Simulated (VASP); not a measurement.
MgZn2O3: relaxation of cell and atoms with PBE

MgZn2O3:

```
CELL_PARAMETERS angstrom
-1.62500 1.62500 6.90000
1.62500 -1.62500 6.90000
1.62500 1.62500 -6.90000
ATOMIC_POSITIONS crystal
Mg 0.00000 0.00000 0.00000
Zn 0.66667 0.66667 0.00000
Zn 0.33333 0.33333 0.00000
O 0.75000 0.25000 0.50000
O 0.08333 0.58333 0.50000
O 0.41667 0.91667 0.50000
```

The cell was built by a generator and needn't be a form met in nature.

```json
{
 "Program": "VASP 6.6.1",
 "Task": "relaxation of cell and atoms",
 "Functional": "PBE",
 "Potentials or basis": "VASP PAW PBE potentials, release 64 (Mg, Zn, O)",
 "Cutoff": "520 eV",
 "k mesh": "6 × 6 × 6",
 "Occupations": "gaussian, width 0.15 eV",
 "Spin": "no spin polarisation",
 "Further INCAR settings": "PREC = Normal; ALGO = Fast; EDIFF = 0.0001; IBRION = 2; EDIFFG = -0.08; NSW = 24; ISIF = 3"
}
```

The relaxed volume is 12.32 Å³/atom, the relaxed cell is a = 7.291 Å, b = 7.291 Å, c = 7.291 Å, α = 154.08°, β = 154.08°, γ = 36.98° and the space group after relaxing (to 0.05 Å) is I-4m2 (No. 119). The energy gained by relaxing is 2.5 meV/atom. The ionic steps are 5 and the pressure after relaxing is -0.2 GPa. The largest force after relaxing is 0.076 eV/Å and the band gap on the k mesh is 1.38 eV, direct.

Forces on the atoms (eV/Å):
```
Mg   0.000  0.000  0.000
Zn   0.000  0.000 -0.076
Zn   0.000  0.000  0.076
O    0.000  0.000  0.000
O    0.000  0.000 -0.053
O    0.000  0.000  0.053
```

Stress tensor (GPa, compression positive):
```
-0.04  0.00  0.00
 0.00 -0.04  0.00
 0.00  0.00 -0.45
```

Step by step:
```tsv
step	energy change (eV)	largest force (eV/Å)	pressure (GPa)	volume (Å³)
1	0.0000	0.3622	2.04	72.88
2	-0.0114	0.1095	-1.67	74.53
3	-0.0124	0.1347	-0.36	74.09
4	-0.0124	0.1176	-0.48	74.12
5	-0.0147	0.0763	-0.18	73.94
```

Final structure:
```xyz
6
Lattice="-1.6350 1.6350 6.9146 1.6350 -1.6350 6.9146 1.6350 1.6350 -6.9146" Properties=species:S:1:pos:R:3 pbc="T T T"
Mg    0.0000    0.0000    0.0000
Zn    0.0000    0.0000    9.2172
Zn    0.0000    0.0000    4.6121
O     0.0000    1.6350    3.4573
O     1.6350    0.0000    1.1317
O     1.6350    0.0000    5.7829
```

Levels at points of the mesh, in eV from the valence-band top:
| k point | band 20 | band 21 | band 22 | band 23 | band 24 | band 25 |
| --- | --- | --- | --- | --- | --- | --- |
| (0.00, 0.00, 0.00) | -0.08 | 0.00 | 0.00 | 1.38 | 5.13 | 5.26 |
| (0.50, 0.00, 0.00) | -0.63 | -0.57 | -0.49 | 5.68 | 5.93 | 7.07 |
| (0.50, 0.50, 0.00) | -1.80 | -1.75 | -1.75 | 5.41 | 6.67 | 6.68 |
| (0.50, 0.50, 0.50) | -0.81 | -0.12 | -0.12 | 2.94 | 3.49 | 5.48 |

Wall time 5.4 min on 1 thread of AMD EPYC 7R13 Processor (Zen 3), on a shared host, peak memory 0.26 GiB.

Caveat: the k mesh is coarse (spacing up to 0.46 Å⁻¹), so the values aren't converged; the relaxation stopped at a loose force limit of 0.08 eV/Å, so its end isn't a converged minimum. A k mesh can miss the band edges.
